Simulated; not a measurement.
Single point with r2SCAN, no spin polarisation. Cutoff 500 eV, PAW datasets, 6×6×6 Γ-centred k mesh, fermi-dirac filling (width 0.1 eV).

Computed maps in the lattice plane spanned by a (left to right, 5.09 Å, 15 points from zero) and b (bottom to top, 5.09 Å, 15 points from zero), 90° apart, at height 0.750 along c. The fields are smooth PAW ones with compensation charges, not the true ones near nuclei.

Valence density. Digits on a logarithmic scale: 0 up to 0.03 e/Å³, each further digit a factor of 1.6, 9 from 1.3 e/Å³ up:
```
456656666542112
345444566542233
533323455544676
842111233347999
962000012259999
962110000159999
853332100147999
544554222235787
335665434444443
235666555654311
134679976664210
134699997654200
235799998543100
356799997532001
456679986531002
```

ELF. Ten even steps from '0' (0.01) to '9' (0.94):
```
256510125530000
024311366520000
101100355400575
710000122006999
940000000018988
940000000028978
810121000007999
202553000001687
015664102420010
025642014653000
012213312664100
000048961454100
011179982121000
244159971000000
466314521210001
```

Problem. The cell is CaCrO4. Which atoms lie within 0.2 Å of this plane, and where (fractions of a and b)?

Solution. Ca at (0.88, 0.62), Cr at (0.38, 0.12). The whole cell:
```
CELL_PARAMETERS angstrom
0.00000 5.09314 0.00000
5.09314 0.00000 0.00000
2.54657 2.54657 -5.57154
ATOMIC_POSITIONS crystal
Ca 0.87500 0.62500 0.75000
Ca 0.12500 0.37500 0.25000
Cr 0.37500 0.12500 0.75000
Cr 0.62500 0.87500 0.25000
O 0.70276 0.35746 0.58120
O 0.85746 0.71604 0.08120
O 0.21604 0.06134 0.58120
O 0.56134 0.20276 0.08120
O 0.29724 0.64254 0.41880
O 0.14254 0.28396 0.91880
O 0.78396 0.93866 0.41880
O 0.43866 0.79724 0.91880
```

Origin: a known structure type with other elements, at an estimated volume, so it need not be a known compound. Caveats: no spin polarisation, so a magnetic state may lie lower; atoms or cell far from equilibrium.

Run time: the run behind this (12 atoms in its input) took 3.8 min (wall time) on one thread (processor not recorded). The program was a development build.
